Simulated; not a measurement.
Two states of FeF2

```
CELL_PARAMETERS angstrom
4.98095 0.00000 0.00000
0.00000 4.98095 0.00000
0.00000 0.00000 3.27423
ATOMIC_POSITIONS crystal
Fe 0.00000 0.00000 0.00000
Fe 0.50000 0.50000 0.50000
F 0.30400 0.30400 0.00000
F 0.69600 0.69600 0.00000
F 0.80400 0.19600 0.50000
F 0.19600 0.80400 0.50000
```

Level: PBE, with U_eff = 5.54 eV on Fe d (all-electron-ortho-atomic projectors); 420 eV; 5×5×7 Γ-centred mesh; fermi-dirac occupations (width 0.1 eV); the program, fixed geometry.

State A: Fe1 up, Fe2 down (collinear spin). State B: Fe1 up, Fe2 up (collinear spin).

Question: Which state is lower, and how do they differ?

Answer: State A is lower by 3.4 meV an atom at zero smearing.

| state | free energy (meV/atom) | largest moment in a small sphere (μB) | net moment (μB/cell) | gap on mesh (eV) | pressure (GPa) | largest force (eV/Å) |
| --- | --- | --- | --- | --- | --- | --- |
| A | 0.0 | 3.54 | 0.00 | 3.80 | -2.8 | 0.26 |
| B | 3.4 | 3.54 | 8.00 | 3.51 | -2.6 | 0.25 |

Origin: a known structure type with other elements, at an estimated volume, so it need not be a known compound. Caveats: gaps of Fe, Co and Ni magnets come out low on these datasets; an odd or shifted mesh can miss the band edges, so this level's true gap may be smaller.

Time and hardware: of two timed runs behind this (inputs of 6 atoms), the shorter took 54 s of wall time and the longer 83 s, on one thread (processor not recorded). The program was a development build.
